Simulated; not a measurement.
Method: PBE, scalar-relativistic; collinear spin; PAW, 420 eV, 10×10×6 k-mesh, Gaussian smearing of 0.05 eV; PAW files: the program's generated set soft_2.

A crystal of composition XSe, relaxed at this level of theory, gives this pattern between 10° and 80°.

Cu Kα1 powder pattern (kinematic, no thermal factors).
2θ (°) (relative intensity): 21.26 (40), 23.70 (67), 26.02 (100), 32.05 (22), 40.31 (100), 41.67 (61), 43.30 (5), 47.24 (30), 48.50 (10), 49.79 (17), 49.95 (5), 53.52 (5), 59.37 (32), 60.64 (12), 61.66 (11), 65.82 (8), 66.88 (14), 67.02 (2), 67.20 (5), 70.03 (5), 72.35 (6), 75.14 (32), 76.06 (10), 76.27 (6)

Question: Which lattice and cell does the pattern come from?

Answer: Hexagonal, space group P6_3mc (No. 186), a = 4.331 Å, b = 4.331 Å, c = 8.351 Å, α = 90.00°, β = 90.00°, γ = 120.00°. The line positions fix the lattice at most, not the space group, and lines under 1 % of the strongest aren't listed; this is the group of the computed cell.

The calculation on XSe, where X is one element, gave:

```yaml
Band_gap: zero (metallic)
Density_of_states_at_the_Fermi_level: about 2 states/(eV·atom)
Magnetic_state: ferromagnetic (the only order tried)
Site_spin_moments: X 7.01 μB
Spin_moment_of_the_cell: 15.23 μB
Bader_charges: X 1.41; Se -1.41 e
f_electrons_orthogonalised_atomic_orbitals: X 7.21
Formation_energy_from_the_elements_0_K_uncorrected: -1.38 eV/atom
```

Sites: X on 2b, Se on 2b.

Question: Which element is X?
A. Tb
B. Gd
C. Sm
D. Dy

Answer: B. X is Gd, so the compound is GdSe.

The start was a prototype's sites filled with these elements. The Crystallography Open Database lists the compound in space group Fm-3m (rock salt), so this is a trial structure.

Without a U the 4f levels of Gd lie too near the Fermi level, so their share of the states there, and what hangs on it, is overstated. Scalar-relativistic only: spin–orbit splittings of the heavy atoms' levels are missing. The run wasn't fully tested for a lower electronic state. Site moments are of spin, integrated over atomic spheres. The moments were started parallel, and the real magnetic order may be another.

The run behind this (4 atoms in its input, 2 SCF iterations) took 3.8 min of wall time on 2 threads of Arm Neoverse V2, with a peak memory of 1.5 GiB. Command: `dft run input.yaml --threads 2 --pin off --max-ram 2662MiB --backend cpu --events-out ev --progress --plain --runs-dir out`. The host was shared, so the time is rough. The program was a development build.
